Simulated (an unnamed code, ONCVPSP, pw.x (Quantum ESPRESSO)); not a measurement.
# Equation-of-state test of one ONCV potential (Cd (Z = 48))

```
Element                 : Cd (Z = 48)
Generator               : ONCVPSP 4.0.1.1 (patched build)
Type                    : optimised norm-conserving Vanderbilt (ONCV)
Functional              : PBE
Relativity              : scalar-relativistic
Frozen core             : [Ar] 3d10
Valence charge          : 20
Reference configuration : 4s2 4p6 4d10 5s2
Partial waves           : 4s+5s: rc 1.45 bohr, ncon 5, nbas 8, qcut 9.1 1/bohr, 2 projectors; 4p: rc 1.35 bohr, ncon 4, nbas 8, qcut 12.6 1/bohr, 2 projectors, debl 1.4 Ha; 4d: rc 1.85 bohr, ncon 4, nbas 9, qcut 7.2 1/bohr, 1 projector
Local potential         : polynomial inside 0.90 bohr (lpopt 5, dvloc0 2 Ha)
Core correction         : polynomial model core, fcfact 0.15
```

In the p channel the program set the typed energies aside and used -2.461, 0.250 Ha.

Crystal test: fcc Cd in pw.x 7.5, no spin, 13³ k-points, Fermi–Dirac smearing 0.01 Ry, cutoffs 125/500 Ry. The reference is all-electron LAPW (unnamed code) with the same functional, mesh and smearing; V0 and B0 come from Birch–Murnaghan fits to the pressures at five volumes. Errors are pseudo minus all-electron; Δ is the rms difference of the E(V) curves that follow from these fits, minima aligned, over ±6 % about the mean V0. Mesh and smearing are coarse, so the numbers serve the comparison and aren't converged zero-temperature values; the lattice is a test structure that the element need not adopt.

```tsv
V (Å³/atom)	P all-electron (GPa)	P pseudo (GPa)
21.763	2.37	2.98
22.335	1.04	1.66
22.908	-0.07	0.55
23.481	-1.01	-0.36
24.053	-1.79	-1.12
```

All-electron: a0 = 4.506 Å (V0 = 22.87 Å³/atom), B0 = 41.2 GPa.

Pseudopotential: mean pressure error (GPa): +0.63; a0 (Å): 4.530; a0 error (%): +0.54; B0 error (%): -11.1; Δ (meV/atom): 3.2. This is a poor potential for the solid.

Problem. At the middle volume, how do free energy and pressure move when the wave cutoff is lowered (ecutrho kept at four times it)?

Solution.

```tsv
cutoff (Ry)	shift of F (meV/atom)	shift of P (GPa)
56	+1046.9	+28.08
75	+502.2	-17.10
100	+66.1	-2.65
```

The run at the middle volume (84 k-points, 8 iterations) took about 3.1 min on one core of a shared host (Neoverse-N1, 64 threads, 124 GiB, load 53).
